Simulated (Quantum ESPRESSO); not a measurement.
# TiMo (Pm-3m) in Quantum ESPRESSO: notebook

The runs below take TiMo through phonons, with PBE.

Program: Quantum ESPRESSO 7.5. These are calculated values, not measurements. Logs are shortened: lines on timing, memory, paths and dates and some standing lists are left out, and cuts for length are marked.

### 1 The crystal as given

The structure is cubic, space group Pm-3m (No. 221). Conventional cell: a = 3.165 Å, b = 3.165 Å, c = 3.165 Å, α = 90.00°, β = 90.00°, γ = 90.00°. Around Ti (site symmetry m-3m) lie 8 Mo at 2.74 Å. Mo (site symmetry m-3m) has 8 Ti at 2.74 Å as nearest neighbours.

The cell was built by a generator and needn't be a form met in nature.

### 2 Phonons, PBE

The input, pw.in:

```
&CONTROL
  calculation = 'scf'
  prefix = 'pwscf'
  outdir = './tmp'
  pseudo_dir = './pseudo'
  tprnfor = .true.
  tstress = .true.
  disk_io = 'low'
/
&SYSTEM
  ibrav = 0
  nat = 2
  ntyp = 2
  ecutwfc = 84
  nbnd = 20
  occupations = 'smearing'
  smearing = 'mv'
  degauss = 0.01469973
/
&ELECTRONS
  conv_thr = 4d-10
  electron_maxstep = 120
  mixing_beta = 0.5
/
ATOMIC_SPECIES
Ti    47.8670 Ti.upf
Mo    95.9500 Mo.upf
CELL_PARAMETERS angstrom
   3.1649100000    0.0000000000    0.0000000000
   0.0000000000    3.1649100000    0.0000000000
   0.0000000000    0.0000000000    3.1649100000
ATOMIC_POSITIONS crystal
Ti     0.5000000000    0.5000000000    0.5000000000
Mo     0.0000000000    0.0000000000    0.0000000000
K_POINTS automatic
7 7 7 0 0 0
```

The input, scf2.in:

```
&CONTROL
  calculation = 'scf'
  prefix = 'pwscf'
  outdir = './tmp'
  pseudo_dir = './pseudo'
  tprnfor = .true.
  tstress = .true.
  disk_io = 'low'
/
&SYSTEM
  ibrav = 0
  nat = 2
  ntyp = 2
  ecutwfc = 84
  nbnd = 20
  occupations = 'smearing'
  smearing = 'mv'
  degauss = 0.01469973
/
&ELECTRONS
  conv_thr = 1d-13
  electron_maxstep = 120
  mixing_beta = 0.5
  startingpot = 'file'
  startingwfc = 'file'
/
ATOMIC_SPECIES
Ti    47.8670 Ti.upf
Mo    95.9500 Mo.upf
CELL_PARAMETERS angstrom
   3.1649100000    0.0000000000    0.0000000000
   0.0000000000    3.1649100000    0.0000000000
   0.0000000000    0.0000000000    3.1649100000
ATOMIC_POSITIONS crystal
Ti     0.5000000000    0.5000000000    0.5000000000
Mo     0.0000000000    0.0000000000    0.0000000000
K_POINTS automatic
7 7 7 0 0 0
```

The input, ph.in:

```
phonons of TiMo
&INPUTPH
  prefix = 'pwscf'
  outdir = './tmp'
  tr2_ph = 1d-18
  fildyn = 'dyn'
  niter_ph = 90
  alpha_mix(1) = 0.4
/
0.0000000000 0.0000000000 0.0000000000
```

The input, dynmat.in:

```
&INPUT
  fildyn = 'dyn'
  asr = 'crystal'
  filout = 'dynmat.disp'
  fileig = 'dynmat.eig'
/
```

Potentials or basis: PseudoDojo 0.4.1 SR PBE standard.

Launch:

```sh
OMP_NUM_THREADS=1 pw.x -in pw.in > pw.out
OMP_NUM_THREADS=1 pw.x -in scf2.in > scf2.out
OMP_NUM_THREADS=1 ph.x -in ph.in > ph.out
OMP_NUM_THREADS=1 dynmat.x -in dynmat.in > dynmat.out
```

pw.out:

```text
This program is part of the open-source Quantum ESPRESSO suite
     for quantum simulation of materials; please cite
[... 9 lines left out ...]
     --------------------
     sticks:   dense  smooth     PW     G-vecs:    dense   smooth      PW
     Sum         949     949    285                22143    22143    3575

     Using Slab Decomposition

     bravais-lattice index     =            0
     lattice parameter (alat)  =       5.9808  a.u.
     unit-cell volume          =     213.9344 (a.u.)^3
     number of atoms/cell      =            2
     number of atomic types    =            2
     number of electrons       =        26.00
     number of Kohn-Sham states=           20
     kinetic-energy cutoff     =      84.0000  Ry
     charge density cutoff     =     336.0000  Ry
     scf convergence threshold =      4.0E-10
     mixing beta               =       0.5000
     number of iterations used =            8  plain     mixing
     Exchange-correlation= PBE
                           (   1   4   3   4   0   0   0)

     celldm(1)=   5.980813  celldm(2)=   0.000000  celldm(3)=   0.000000
     celldm(4)=   0.000000  celldm(5)=   0.000000  celldm(6)=   0.000000

     crystal axes: (cart. coord. in units of alat)
               a(1) = (   1.000000   0.000000   0.000000 )
               a(2) = (   0.000000   1.000000   0.000000 )
               a(3) = (   0.000000   0.000000   1.000000 )

     reciprocal axes: (cart. coord. in units 2 pi/alat)
               b(1) = (  1.000000  0.000000  0.000000 )
               b(2) = (  0.000000  1.000000  0.000000 )
               b(3) = (  0.000000  0.000000  1.000000 )

     PseudoPot. # 1 for Ti read from file:
     Ti.upf
     Pseudo is Norm-conserving + core correction, Zval = 12.0
     Generated using ONCVPSP code by D. R. Hamann
     Using radial grid of 1586 points,  6 beta functions with:
                l(1) =   0
                l(2) =   0
                l(3) =   1
                l(4) =   1
                l(5) =   2
                l(6) =   2

     PseudoPot. # 2 for Mo read from file:
     Mo.upf
     Pseudo is Norm-conserving + core correction, Zval = 14.0
     Generated using ONCVPSP code by D. R. Hamann
     Using radial grid of 1640 points,  6 beta functions with:
                l(1) =   0
                l(2) =   0
                l(3) =   1
                l(4) =   1
                l(5) =   2
                l(6) =   2

     atomic species   valence    mass     pseudopotential
     Ti               12.00    47.86700     Ti( 1.00)
     Mo               14.00    95.95000     Mo( 1.00)

     48 Sym. Ops., with inversion, found

   Cartesian axes

     site n.     atom                  positions (alat units)
         1        Ti     tau(   1) = (   0.5000000   0.5000000   0.5000000  )
         2        Mo     tau(   2) = (   0.0000000   0.0000000   0.0000000  )

     number of k points=    20  Marzari-Vanderbilt smearing, width (Ry)=  0.0147
                       cart. coord. in units 2pi/alat
        k(    1) = (   0.0000000   0.0000000   0.0000000), wk =   0.0058309
        k(    2) = (   0.0000000   0.0000000   0.1428571), wk =   0.0349854
        k(    3) = (   0.0000000   0.0000000   0.2857143), wk =   0.0349854
        k(    4) = (   0.0000000   0.0000000   0.4285714), wk =   0.0349854
        k(    5) = (   0.0000000   0.1428571   0.1428571), wk =   0.0699708
        k(    6) = (   0.0000000   0.1428571   0.2857143), wk =   0.1399417
[... 12 lines left out ...]
        k(   19) = (   0.2857143   0.4285714   0.4285714), wk =   0.1399417
        k(   20) = (   0.4285714   0.4285714   0.4285714), wk =   0.0466472

     Dense  grid:    22143 G-vectors     FFT dimensions: (  36,  36,  36)

     Initial potential from superposition of free atoms

     starting charge      25.9970, renormalised to      26.0000
     Starting wfcs are   20 randomized atomic wfcs

     Self-consistent Calculation

     iteration #  1     ecut=    84.00 Ry     beta= 0.50
     Davidson diagonalization with overlap
     ethr =  1.00E-02,  avg # of iterations =  3.9

     total energy              =    -259.02537072 Ry
     estimated scf accuracy    <       0.51989380 Ry

     iteration #  2     ecut=    84.00 Ry     beta= 0.50
     Davidson diagonalization with overlap
     ethr =  2.00E-03,  avg # of iterations =  2.2

     total energy              =    -259.02394129 Ry
     estimated scf accuracy    <       2.38354704 Ry

     iteration #  3     ecut=    84.00 Ry     beta= 0.50
     Davidson diagonalization with overlap
     ethr =  2.00E-03,  avg # of iterations =  2.0

     total energy              =    -259.26854338 Ry
     estimated scf accuracy    <       0.00940193 Ry

     iteration #  4     ecut=    84.00 Ry     beta= 0.50
     Davidson diagonalization with overlap
     ethr =  3.62E-05,  avg # of iterations =  3.6

     total energy              =    -259.26665366 Ry
     estimated scf accuracy    <       0.02268387 Ry

     iteration #  5     ecut=    84.00 Ry     beta= 0.50
     Davidson diagonalization with overlap
     ethr =  3.62E-05,  avg # of iterations =  2.4

     total energy              =    -259.27240849 Ry
     estimated scf accuracy    <       0.00837877 Ry

     iteration #  6     ecut=    84.00 Ry     beta= 0.50
     Davidson diagonalization with overlap
     ethr =  3.22E-05,  avg # of iterations =  1.1

     total energy              =    -259.27216373 Ry
     estimated scf accuracy    <       0.00155412 Ry

     iteration #  7     ecut=    84.00 Ry     beta= 0.50
     Davidson diagonalization with overlap
     ethr =  5.98E-06,  avg # of iterations =  2.5
[... 18 lines left out ...]
     iteration # 10     ecut=    84.00 Ry     beta= 0.50
     Davidson diagonalization with overlap
     ethr =  5.86E-10,  avg # of iterations =  2.0

     total energy              =    -259.27237942 Ry
     estimated scf accuracy    <       0.00000072 Ry

     iteration # 11     ecut=    84.00 Ry     beta= 0.50
     Davidson diagonalization with overlap
     ethr =  5.86E-10,  avg # of iterations =  2.0

     total energy              =    -259.27237949 Ry
     estimated scf accuracy    <          8.9E-09 Ry

     iteration # 12     ecut=    84.00 Ry     beta= 0.50
     Davidson diagonalization with overlap
     ethr =  3.42E-11,  avg # of iterations =  2.0

     total energy              =    -259.27237949 Ry
     estimated scf accuracy    <          6.7E-10 Ry

     iteration # 13     ecut=    84.00 Ry     beta= 0.50
     Davidson diagonalization with overlap
     ethr =  2.59E-12,  avg # of iterations =  2.5

     total energy              =    -259.27237950 Ry
     estimated scf accuracy    <          6.3E-10 Ry

     iteration # 14     ecut=    84.00 Ry     beta= 0.50
     Davidson diagonalization with overlap
     ethr =  2.41E-12,  avg # of iterations =  2.0

     End of self-consistent calculation

          k = 0.0000 0.0000 0.0000 (  2801 PWs)   bands (ev):

   -42.7335 -38.7366 -16.7942 -16.7942 -16.7942 -14.8778 -14.8778 -14.8778
    11.1874  13.8512  13.8512  17.7219  17.7219  17.7219  20.2801  20.2801
    21.9724  21.9724  21.9724  26.8749

          k = 0.0000 0.0000 0.1429 (  2801 PWs)   bands (ev):

   -42.7285 -38.7358 -16.8280 -16.7776 -16.7776 -14.9268 -14.8907 -14.8907
    11.5921  14.0665  14.1543  17.6667  17.6667  17.8881  19.8458  20.4343
    21.1571  21.1571  21.7150  25.7080

          k = 0.0000 0.0000 0.2857 (  2790 PWs)   bands (ev):

   -42.7174 -38.7340 -16.9033 -16.7395 -16.7395 -15.0354 -14.9207 -14.9207
    12.6639  14.6828  14.8319  17.5931  17.5931  18.3647  18.7646  19.8678
    19.8678  20.8199  21.0387  23.5899

          k = 0.0000 0.0000 0.4286 (  2802 PWs)   bands (ev):

   -42.7084 -38.7326 -16.9631 -16.7079 -16.7079 -15.1212 -14.9458 -14.9458
    13.9042  15.1901  15.5268  17.5722  17.6260  17.6260  18.9966  18.9966
    19.0490  20.1990  21.2758  21.9944

          k = 0.0000 0.1429 0.1429 (  2791 PWs)   bands (ev):

   -42.7238 -38.7346 -16.8490 -16.7880 -16.7632 -14.9684 -14.9007 -14.8933
    11.9689  14.2851  14.4319  17.3213  17.5170  18.3231  19.9019  20.1923
    20.3055  20.4500  22.0684  26.2596

          k = 0.0000 0.1429 0.2857 (  2785 PWs)   bands (ev):

   -42.7131 -38.7318 -16.9215 -16.7867 -16.7300 -15.0398 -14.9238 -14.9186
    12.9422  14.7597  15.1410  17.0713  17.2476  18.4795  19.2855  19.4917
    19.4969  20.6718  21.7806  24.2420

          k = 0.0000 0.1429 0.4286 (  2781 PWs)   bands (ev):

   -42.7046 -38.7296 -16.9839 -16.7827 -16.7026 -15.0868 -14.9460 -14.9432
    14.0459  14.9937  15.7604  17.0159  17.0915  17.7943  18.7436  19.1520
    20.1354  21.0175  21.2057  22.2463

          k = 0.0000 0.2857 0.2857 (  2776 PWs)   bands (ev):

   -42.7036 -38.7268 -16.9725 -16.8819 -16.7083 -15.0372 -14.9311 -14.9252
    13.5257  14.6942  16.0663  16.5345  17.1564  17.4990  19.1244  19.9671
    20.3175  20.4638  22.2898  24.3285
[... 43 lines left out ...]
          k = 0.1429 0.4286 0.4286 (  2785 PWs)   bands (ev):

   -42.6854 -38.7143 -17.0440 -17.0333 -16.7303 -14.9974 -14.9743 -14.9532
    14.0286  14.5275  15.8651  15.9370  18.1062  18.2165  20.1073  20.4015
    20.6862  21.1073  23.0720  23.7139

          k = 0.2857 0.2857 0.2857 (  2785 PWs)   bands (ev):

   -42.6909 -38.7180 -16.9027 -16.8937 -16.8937 -14.9960 -14.9960 -14.9844
    14.6941  15.8507  15.8507  15.9018  16.3387  16.3387  20.3921  20.3921
    20.6435  20.6435  22.2922  27.4106

          k = 0.2857 0.2857 0.4286 (  2774 PWs)   bands (ev):

   -42.6839 -38.7131 -16.9958 -16.9112 -16.8472 -15.0382 -15.0236 -14.9653
    14.7884  15.5904  15.6379  16.1539  16.3366  17.2883  20.1681  20.3902
    20.6709  20.9158  23.5636  25.1956

          k = 0.2857 0.4286 0.4286 (  2782 PWs)   bands (ev):

   -42.6772 -38.7077 -16.9824 -16.9790 -16.8395 -15.0551 -15.0360 -15.0082
    14.7002  15.5429  15.6136  15.8135  17.3703  17.4580  20.3964  20.6316
    20.6787  20.9246  24.7126  25.6114

          k = 0.4286 0.4286 0.4286 (  2788 PWs)   bands (ev):

   -42.6706 -38.7024 -16.9421 -16.9236 -16.9236 -15.0889 -15.0889 -15.0661
    15.1944  15.4327  15.4327  16.9191  17.0053  17.0053  20.6176  20.6176
    20.9203  20.9203  26.1356  27.7697

     the Fermi energy is    17.4128 ev

!    total energy              =    -259.27237950 Ry
     estimated scf accuracy    <          1.3E-12 Ry
     smearing contrib. (-TS)   =      -0.00031534 Ry
     internal energy E=F+TS    =    -259.27206415 Ry

     The total energy is F=E-TS. E is the sum of the following terms:
     one-electron contribution =     -55.96871913 Ry
     hartree contribution      =      41.19552678 Ry
     xc contribution           =     -38.15040271 Ry
     ewald contribution        =    -206.34846909 Ry

     convergence has been achieved in  14 iterations

     Forces acting on atoms (cartesian axes, Ry/au):

     atom    1 type  1   force =     0.00000000    0.00000000    0.00000000
     atom    2 type  2   force =     0.00000000    0.00000000    0.00000000

     Total force =     0.000000     Total SCF correction =     0.000000

     Computing stress (Cartesian axis) and pressure

          total   stress  (Ry/bohr**3)                   (kbar)     P=        0.96
   0.00000651   0.00000000   0.00000000            0.96        0.00        0.00
   0.00000000   0.00000651   0.00000000            0.00        0.96        0.00
   0.00000000   0.00000000   0.00000651            0.00        0.00        0.96

=------------------------------------------------------------------------------=
   JOB DONE.
=------------------------------------------------------------------------------=
```

It took 4.9 min on 1 thread of Arm Neoverse V1, shared host; peak memory 0.06 GiB.

Results:

| Quantity | Value |
| --- | --- |
| Free energy | -3527.5804 eV |
| Pressure after relaxing | 0.1 GPa |
| Band gap on the k mesh | none (metal or under the smearing width) |
| Highest phonon frequency at Γ | 238 cm⁻¹ |

Levels at points of the mesh, in eV from the Fermi level:
```
           k point  band 11  band 12  band 13  band 14  band 15  band 16
(0.00, 0.00, 0.00)    -3.56     0.31     0.31     0.31     2.87     2.87
```

Phonon frequencies in cm⁻¹ (negative: imaginary):
| q point | frequencies |
| --- | --- |
| (0.000, 0.000, 0.000) | -1 -1 -1 238 238 238 |

Optical modes at Γ, degenerate ones joined:
| cm⁻¹ | components | symmetry | active in |
| --- | --- | --- | --- |
| 238 | 3 | T1u | IR |

Caveat: the mesh is thin for the phonons of a metal.

### 3 Phonons, PBE

pw.in is that of step 2.

scf2.in is that of step 2.

ph.in is that of step 2.

dynmat.in is that of step 2.

Potentials or basis: PseudoDojo 0.4 SR PBE stringent.

Launch:

```sh
OMP_NUM_THREADS=1 pw.x -in pw.in > pw.out
OMP_NUM_THREADS=1 pw.x -in scf2.in > scf2.out
OMP_NUM_THREADS=1 ph.x -in ph.in > ph.out
OMP_NUM_THREADS=1 dynmat.x -in dynmat.in > dynmat.out
```

pw.out:

```text
This program is part of the open-source Quantum ESPRESSO suite
     for quantum simulation of materials; please cite
[... 9 lines left out ...]
     --------------------
     sticks:   dense  smooth     PW     G-vecs:    dense   smooth      PW
     Sum         949     949    285                22143    22143    3575

     Using Slab Decomposition

     bravais-lattice index     =            0
     lattice parameter (alat)  =       5.9808  a.u.
     unit-cell volume          =     213.9344 (a.u.)^3
     number of atoms/cell      =            2
     number of atomic types    =            2
     number of electrons       =        26.00
     number of Kohn-Sham states=           20
     kinetic-energy cutoff     =      84.0000  Ry
     charge density cutoff     =     336.0000  Ry
     scf convergence threshold =      4.0E-10
     mixing beta               =       0.5000
     number of iterations used =            8  plain     mixing
     Exchange-correlation= PBE
                           (   1   4   3   4   0   0   0)

     celldm(1)=   5.980813  celldm(2)=   0.000000  celldm(3)=   0.000000
     celldm(4)=   0.000000  celldm(5)=   0.000000  celldm(6)=   0.000000

     crystal axes: (cart. coord. in units of alat)
               a(1) = (   1.000000   0.000000   0.000000 )
               a(2) = (   0.000000   1.000000   0.000000 )
[... 48 lines left out ...]
        k(    4) = (   0.0000000   0.0000000   0.4285714), wk =   0.0349854
        k(    5) = (   0.0000000   0.1428571   0.1428571), wk =   0.0699708
        k(    6) = (   0.0000000   0.1428571   0.2857143), wk =   0.1399417
[... 12 lines left out ...]
        k(   19) = (   0.2857143   0.4285714   0.4285714), wk =   0.1399417
        k(   20) = (   0.4285714   0.4285714   0.4285714), wk =   0.0466472

     Dense  grid:    22143 G-vectors     FFT dimensions: (  36,  36,  36)

     Initial potential from superposition of free atoms

     starting charge      25.9970, renormalised to      26.0000
     Starting wfcs are   20 randomized atomic wfcs

     Self-consistent Calculation

     iteration #  1     ecut=    84.00 Ry     beta= 0.50
     Davidson diagonalization with overlap
     ethr =  1.00E-02,  avg # of iterations =  3.9

     total energy              =    -259.02537072 Ry
     estimated scf accuracy    <       0.51989380 Ry
[... 85 lines left out ...]
     iteration # 14     ecut=    84.00 Ry     beta= 0.50
     Davidson diagonalization with overlap
     ethr =  2.41E-12,  avg # of iterations =  2.0

     End of self-consistent calculation

          k = 0.0000 0.0000 0.0000 (  2801 PWs)   bands (ev):

   -42.7335 -38.7366 -16.7942 -16.7942 -16.7942 -14.8778 -14.8778 -14.8778
    11.1874  13.8512  13.8512  17.7219  17.7219  17.7219  20.2801  20.2801
    21.9724  21.9724  21.9724  26.8749
[... 111 lines left out ...]
   -42.6706 -38.7024 -16.9421 -16.9236 -16.9236 -15.0889 -15.0889 -15.0661
    15.1944  15.4327  15.4327  16.9191  17.0053  17.0053  20.6176  20.6176
    20.9203  20.9203  26.1356  27.7697

     the Fermi energy is    17.4128 ev

!    total energy              =    -259.27237950 Ry
     estimated scf accuracy    <          1.3E-12 Ry
     smearing contrib. (-TS)   =      -0.00031534 Ry
     internal energy E=F+TS    =    -259.27206415 Ry

     The total energy is F=E-TS. E is the sum of the following terms:
     one-electron contribution =     -55.96871913 Ry
     hartree contribution      =      41.19552678 Ry
     xc contribution           =     -38.15040271 Ry
     ewald contribution        =    -206.34846909 Ry

     convergence has been achieved in  14 iterations

     Forces acting on atoms (cartesian axes, Ry/au):

     atom    1 type  1   force =     0.00000000    0.00000000    0.00000000
     atom    2 type  2   force =     0.00000000    0.00000000    0.00000000

     Total force =     0.000000     Total SCF correction =     0.000000

     Computing stress (Cartesian axis) and pressure

          total   stress  (Ry/bohr**3)                   (kbar)     P=        0.96
   0.00000651   0.00000000   0.00000000            0.96        0.00        0.00
   0.00000000   0.00000651   0.00000000            0.00        0.96        0.00
   0.00000000   0.00000000   0.00000651            0.00        0.00        0.96

=------------------------------------------------------------------------------=
   JOB DONE.
=------------------------------------------------------------------------------=
```

scf2.out:

```text
This program is part of the open-source Quantum ESPRESSO suite
     for quantum simulation of materials; please cite
[... 9 lines left out ...]
     --------------------
     sticks:   dense  smooth     PW     G-vecs:    dense   smooth      PW
     Sum         949     949    285                22143    22143    3575
[... 269 lines left out ...]
   0.00000647   0.00000000   0.00000000            0.95        0.00        0.00
   0.00000000   0.00000647   0.00000000            0.00        0.95        0.00
   0.00000000   0.00000000   0.00000647            0.00        0.00        0.95

=------------------------------------------------------------------------------=
   JOB DONE.
=------------------------------------------------------------------------------=
```

Run time: 5 min. Hardware: 1 thread of Arm Neoverse V1, shared host; peak memory 0.06 GiB.

What came out:

| Item | Value |
| --- | --- |
| Free energy | -3527.5804 eV |
| Pressure after relaxing | 0.1 GPa |
| Band gap on the k mesh | none (metal or under the smearing width) |
| Highest phonon frequency at Γ | 238 cm⁻¹ |

Phonon frequencies in cm⁻¹ (negative: imaginary):
| q point | frequencies |
| --- | --- |
| (0.000, 0.000, 0.000) | -1 -1 -1 238 238 238 |

Optical modes at Γ, degenerate ones joined:
```
cm⁻¹  components  symmetry  active in
 238           3       T1u         IR
```

Caveat: the mesh is thin for the phonons of a metal.
